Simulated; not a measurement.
## Li3F: before and after

Level of theory: DFT PBE, scalar-relativistic, plane waves, PAW. Settings: cutoff 420 eV, Γ-centred meshes no coarser than 0.19 Å⁻¹ for metals and 0.3 Å⁻¹ for insulators (2π included), Gaussian smearing.

The start was the A15 type (Pm-3n, No. 223), relaxed within its symmetry. A cell of 8 atoms (1 times the primitive one) was then disturbed at random, relaxed without symmetry and relaxed once more on a fine mesh. For metals, differences of a few meV/atom aren't resolved.

Before:

```cif
data_structure
_symmetry_space_group_name_H-M 'Pm-3n'
_symmetry_Int_Tables_number 223
_cell_length_a 5.0698
_cell_length_b 5.0698
_cell_length_c 5.0698
_cell_angle_alpha 90.000
_cell_angle_beta 90.000
_cell_angle_gamma 90.000
_cell_volume 130.31
loop_
_atom_site_label
_atom_site_type_symbol
_atom_site_symmetry_multiplicity
_atom_site_Wyckoff_symbol
_atom_site_fract_x
_atom_site_fract_y
_atom_site_fract_z
_atom_site_occupancy
Li1 Li 6 c 0.00000 0.50000 0.25000 1
F1 F 2 a 0.00000 0.00000 0.00000 1
```

After:

Space group C2 (No. 5). a = 9.136 Å, b = 4.996 Å, c = 5.778 Å, α = 90.00°, β = 112.74°, γ = 90.00°
| atom | site | symmetry | x | y | z |
| --- | --- | --- | --- | --- | --- |
| Li | 4c | 1 | 0.6858 | 0.3688 | 0.5927 |
| Li | 4c | 1 | 0.5185 | 0.8159 | 0.7380 |
| Li | 4c | 1 | 0.6651 | 0.3122 | 0.1003 |
| F | 4c | 1 | 0.6738 | 0.7536 | 0.5639 |

Problem. Is this a distortion of the same structure or a reconstruction, and what lowers the energy?

Solution. A reconstruction, from Pm-3n (No. 223) to C2 (No. 5). Each Li has on average 8.7 Li contacts in place of 10, longer on average (2.99 → 2.99 Å); F–Li bonds form, at 1.92 Å.

Problem. What does it gain?

Solution. 691 meV/atom, with the volume going from 16.29 to 15.20 Å³/atom. Against the elements the energy goes from -0.67 to -1.36 eV/atom.

Cost: 4 runs of about 11 core-minutes in all, on Intel Xeon 6975P-C (Granite Rapids) (shared hosts).